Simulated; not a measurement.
**Co started on a Si site in β-Si3N4, 42 atoms, charge +1 (first site at 0.232, 0.406, 0.417 in fractions of the cell)**

All numbers come from an electronic-structure code (PAW, plane waves, no spin–orbit coupling) at the single k point (¼, ¼, ¼) without its symmetry partners. The atoms were relaxed with PBEsol in a fixed cell; other functionals are single points on those atoms unless said otherwise. The valence top and gap of the host come from its small cell on a dense mesh, with the band extrema sought between the mesh points, lined up by the mean potential, PBEsol gap 4.19 eV, HSE06 gap 5.76 eV. The charge correction uses an assumed dielectric constant of 8.

Cell: a = 7.625 Å, b = 7.625 Å, c = 8.731 Å, α = 90.00°, β = 90.00°, γ = 120.00°.

Nearest atoms after relaxation, from the placed atom (for vacancies from the middle of the vacant sites): N at 1.72 Å, N at 1.76 Å, N at 1.79 Å, N at 1.79 Å, Si at 2.92 Å, Si at 2.93 Å, Si at 3.01 Å, Si at 3.02 Å.

Chemical potentials μ are those of reference phases of the elements at zero temperature by the same functional (the usual solids, diamond for C, grey Sn, and the molecules H2, N2, O2, F2, Cl2, Br2 and S8).

```csv
functional,E(defect) − E(host) − Σ nμ + q·E_VBM (eV),monopole (eV),alignment (eV),formation energy at E_F = VBM (eV),moment (μB),"wall time, shared host"
PBEsol,5.60,0.33,0.06,5.99,0 (no spin),11 s on 7 threads of Neoverse-V2 (relaxation)
```

**Question.** Estimate the formation energy and moment that HSE06 gives on these atoms.

**Answer.** 5.94 eV at E_F = VBM (5.51 eV before the monopole term 0.33 eV and the alignment 0.10 eV), moment 0 (no spin).

HSE06 one-electron levels near the gap (the ten most localised at most), from the host's valence top, not corrected for the charge's images:

```csv
level (eV),spin,filling,atoms sharing it,element of the atom with most weight
1.48,both,0.00,3.8,Co
1.54,both,0.00,4.1,Co
1.88,both,0.00,3.7,Co
```

All elements are taken at their own reference at once; growth conditions shift these energies, within the limits that competing phases set.

The runs had no spin; a d shell or close levels can favour a state with a moment.

One k point and a cell of this size can leave errors of several tenths of an eV in such numbers.
